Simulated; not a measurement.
Computed with an electronic-structure code, DFT PBE, scalar-relativistic, plane waves, PAW. All cells share a 420 eV cutoff and Γ-centred k meshes spaced at most about 0.3 Å⁻¹ (about 0.25 or finer for metals, 2π included). No spin polarisation.

All energies are static (0 K, no zero-point motion).

Question: Which of these relaxed structures of HfGa2SeS2 is the lowest in energy?
A.

```cif
data_structure
_symmetry_space_group_name_H-M 'P4/mmm'
_symmetry_Int_Tables_number 123
_cell_length_a 5.4688
_cell_length_b 5.4688
_cell_length_c 4.9910
_cell_angle_alpha 90.000
_cell_angle_beta 90.000
_cell_angle_gamma 90.000
_cell_volume 149.27
loop_
_atom_site_label
_atom_site_type_symbol
_atom_site_symmetry_multiplicity
_atom_site_Wyckoff_symbol
_atom_site_fract_x
_atom_site_fract_y
_atom_site_fract_z
_atom_site_occupancy
Hf1 Hf 1 b 0.00000 0.00000 0.50000 1
Ga1 Ga 2 f 0.00000 0.50000 0.00000 1
Se1 Se 1 a 0.00000 0.00000 0.00000 1
S1 S 2 h 0.50000 0.50000 0.29217 1
```

B.

```cif
data_structure
_symmetry_space_group_name_H-M 'P4/mmm'
_symmetry_Int_Tables_number 123
_cell_length_a 4.9510
_cell_length_b 4.9510
_cell_length_c 5.6491
_cell_angle_alpha 90.000
_cell_angle_beta 90.000
_cell_angle_gamma 90.000
_cell_volume 138.47
loop_
_atom_site_label
_atom_site_type_symbol
_atom_site_symmetry_multiplicity
_atom_site_Wyckoff_symbol
_atom_site_fract_x
_atom_site_fract_y
_atom_site_fract_z
_atom_site_occupancy
Hf1 Hf 1 a 0.00000 0.00000 0.00000 1
Ga1 Ga 1 b 0.00000 0.00000 0.50000 1
Ga2 Ga 1 c 0.50000 0.50000 0.00000 1
Se1 Se 1 d 0.50000 0.50000 0.50000 1
S1 S 2 e 0.00000 0.50000 0.50000 1
```

C.

```cif
data_structure
_symmetry_space_group_name_H-M 'P4/mmm'
_symmetry_Int_Tables_number 123
_cell_length_a 5.1737
_cell_length_b 5.1737
_cell_length_c 5.1652
_cell_angle_alpha 90.000
_cell_angle_beta 90.000
_cell_angle_gamma 90.000
_cell_volume 138.26
loop_
_atom_site_label
_atom_site_type_symbol
_atom_site_symmetry_multiplicity
_atom_site_Wyckoff_symbol
_atom_site_fract_x
_atom_site_fract_y
_atom_site_fract_z
_atom_site_occupancy
Hf1 Hf 1 b 0.00000 0.00000 0.50000 1
Ga1 Ga 2 h 0.50000 0.50000 0.25210 1
Se1 Se 1 a 0.00000 0.00000 0.00000 1
S1 S 2 f 0.00000 0.50000 0.00000 1
```

Answer: A. The next of these, C, lies 57 meV/atom higher. Forms: A P4/mmm; C P4/mmm; B P4/mmm. Counting S or Se atoms around Ga and Hf (for each partner element, those within 1.25 times its shortest distance or 1.15 times the sum of covalent radii, where it is the nearest in units of that sum or under 1.3; the shortest distance is added where it exceeds 1.18 times the sum of covalent radii; a slash parts the counts of unlike sites): A has Hf 2, Ga 2; C has Hf 2, Ga 4 from 2.9 Å; B has Hf 8 from 3.8 Å, Ga 2/4. A holds S–S pairs (shortest 2.07 Å) (bonds between like non-metal atoms; other contacts aren't counted). All come from invented guesses. The lowest form computed isn't among them: it has space group P-6m2 (No. 187), 28.0 Å³/atom and lies 0.60 eV/atom below the best shown. Even the lowest of the cells shown lies +0.37 eV/atom against the elements.

Spin–orbit coupling, which can matter for Hf, is left out. Cells relaxed within their symmetry can be saddle points. Some structure types and database cells were kept out of the candidates from the start, so a known form may be missing.
